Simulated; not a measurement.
Theory: DFT PBE, scalar-relativistic, plane waves, PAW. All cells share a 420 eV cutoff and Γ-centred k meshes spaced at most about 0.3 Å⁻¹ (about 0.25 or finer for metals, 2π included). No spin polarisation.

These are static total energies at zero pressure.

Compare these two cells of Sb2Te4O, each relaxed at this level.

A.

```
Sb Te O
1.0
     2.11179    1.21924   12.27926
    -2.11179    1.21924   12.27926
     0.00000   -2.43849   12.27926
Sb Te O
2 4 1
Direct
  0.30317 0.30317 0.30317
  0.69683 0.69683 0.69683
  0.58587 0.58587 0.58587
  0.41413 0.41413 0.41413
  0.14096 0.14096 0.14096
  0.85904 0.85904 0.85904
  0.00000 0.00000 0.00000
```

B.

```
Sb Te O
1.0
     4.60067    0.00000    0.00000
     0.00000    4.60067    0.00000
     0.00000    0.00000   10.46362
Sb Te O
2 4 1
Direct
  0.00000 0.50000 0.00000
  0.50000 0.00000 0.00000
  0.00000 0.50000 0.50000
  0.50000 0.00000 0.50000
  0.50000 0.50000 0.79512
  0.50000 0.50000 0.20488
  0.00000 0.00000 0.00000
```

Question: Which would you expect to be lower, and how large is the difference?

Answer: B is lower, by 21 meV/atom. A has space group R-3m (No. 166), 27.1 Å³/atom and no gap on its mesh; B has space group P4/mmm (No. 123), 31.6 Å³/atom and no gap. Counting Sb or Te atoms around O (for each partner element, those within 1.25 times its shortest distance or 1.15 times the sum of covalent radii, where it is the nearest in units of that sum or under 1.3; the shortest distance is added where it is long for a bond), A has O 6 from 2.7 Å and B has O 4. In A, around Sb lie 3 O at 2.68 Å, 3 Te at 3.07 Å and 3 Sb at 3.30 Å; Te on its first site is surrounded by 3 Sb at 3.07 Å and 3 Te at 3.30 Å; O has 6 Sb at 2.68 Å; 1 more site not described. In B, Sb is surrounded by 2 O at 2.30 Å and 4 Te at 3.14 Å; Te on a site of symmetry mmm is surrounded by 4 Te at 3.25 Å and 4 Te at 3.85 Å; O is surrounded by 4 Sb at 2.30 Å; 1 more site not described. Both come from invented guesses. The lowest form computed isn't among them: it has space group C2/m (No. 12), 37.3 Å³/atom and lies 121 meV/atom below the best shown.

The k mesh leaves some 4 meV/atom of noise in the energy of each metallic cell. No dispersion correction is applied, so the spacing and binding between layers, chains or molecules are poorly described (P4/mmm), and this can change margins and order among such cells. These runs have no spin–orbit coupling, which can matter for Sb and Te. The zero gap of R-3m, P4/mmm may come from the functional, which often closes small gaps. Cells relaxed within their symmetry can be saddle points. Some structure types and database cells were kept out of the candidates from the start, so a known form may be missing.
